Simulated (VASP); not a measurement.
BAs in VASP 6.6.1, single-point calculation

INCAR

```
ENCUT = 520
GGA = PE
TIME = 2
ISIF = 2
IBRION = -1
ALGO = Damped
ISMEAR = -1
NELM = 90
LREAL = .FALSE.
LASPH = .TRUE.
SIGMA = 0.02
LWAVE = .FALSE.
NSW = 0
PREC = Accurate
NBANDS = 11
EDIFF = 1E-7
LCHARG = .FALSE.
```

KPOINTS

```
KPOINTS created by Atomic Simulation Environment
0
Gamma
10 10 10
0 0 0
```

POSCAR

```
B  As
 1.0000000000000000
    -0.0343233001250001    2.3918676037750002    2.3918676037753590
     2.3918676037750002   -0.0343233001250001    2.3918676037753590
     2.3575443036000001    2.3575443036000001   -0.0000000000492827
 B   As
   1   1
Cartesian
 -0.0000000000000580 -0.0000000000000580 -0.0055508510995682
  1.1787721518125580  1.1787721518125580  1.2014846529749272
```

The recommended PBE PAW datasets give the neutral cell 8 valence electrons.

Command

```
mpirun -np 1 vasp_std
```

OSZICAR

```
N       E                     dE             d eps       ncg     rms           ort
DAV:   1     0.288995066179E+02    0.28900E+02   -0.39457E+03  1881   0.699E+02
DAV:   2    -0.739960151294E+01   -0.36299E+02   -0.34027E+02  1881   0.134E+02
DAV:   3    -0.114881615278E+02   -0.40886E+01   -0.38755E+01  1881   0.450E+01
DAV:   4    -0.119627710509E+02   -0.47461E+00   -0.46668E+00  1881   0.154E+01
DAV:   5    -0.120208361500E+02   -0.58065E-01   -0.57245E-01  1881   0.481E+00
SDA:   6    -0.106980724692E+02    0.13228E+01   -0.38806E+01  1881   0.194E+01   0.000E+00
DMP:   7    -0.941637699550E+01    0.12817E+01   -0.99210E+01  1881   0.496E+01  -0.285E+01
DMP:   8    -0.463486076447E+01    0.47815E+01   -0.45067E+02  1881   0.225E+02  -0.108E+02
DMP:   9     0.687629583318E+01    0.11511E+02   -0.72553E+02  1881   0.363E+02  -0.219E+02
DMP:  10     0.281291558730E+02    0.21253E+02   -0.26280E+03  1881   0.131E+03  -0.650E+02
...
DMP:  82     0.231430267547E+02    0.33355E+01   -0.11709E+03  1881   0.585E+02  -0.409E+02
DMP:  83     0.260354925611E+02    0.28925E+01   -0.18537E+03  1881   0.927E+02  -0.678E+02
DMP:  84     0.315516717148E+02    0.55162E+01   -0.18670E+03  1881   0.933E+02  -0.501E+02
DMP:  85     0.341399813058E+02    0.25883E+01   -0.23006E+03  1881   0.115E+03  -0.729E+02
DMP:  86     0.418584451078E+02    0.77185E+01   -0.26840E+03  1881   0.134E+03  -0.548E+02
DMP:  87     0.434510495297E+02    0.15926E+01   -0.29718E+03  1881   0.149E+03  -0.763E+02
DMP:  88     0.524738285011E+02    0.90228E+01   -0.37272E+03  1881   0.186E+03  -0.622E+02
DMP:  89     0.530620120005E+02    0.58818E+00   -0.39161E+03  1881   0.196E+03  -0.771E+02
DMP:  90     0.609540458083E+02    0.78920E+01   -0.44564E+03  1881   0.223E+03  -0.622E+02
   1 F= 0.60954046E+02 E0= 0.60954639E+02  d E =-.118722E-02
```

Standard output (part)

```
POSCAR found type information on POSCAR B As
 POSCAR found :  2 types and       2 ions
 LDA part: xc-table for (Slater+PW92), standard interpolation
 POSCAR, INCAR and KPOINTS ok, starting setup
 WAVECAR not read
 entering main loop
 final diagonalization occupied
|     The electronic self-consistency was not achieved in the given           |
|     number of steps (NELM). The forces and other quantities evaluated       |
|     might not be reliable so examine the results carefully. If you find     |
|     spurious results, we suggest increasing NELM, if you were close to      |
|     convergence or switching to a different ALGO or adjusting the           |
|     density mixing parameters otherwise.                                    |
```

It didn't converge.

Task: What is wrong with this input?

Result: Damping step far too long. It didn't converge.

Timing: the VASP run behind this (2 atoms in its input) lasted 98 s of wall time on one MPI rank of Intel Xeon 6975P-C. The host was shared, so the time is rough.
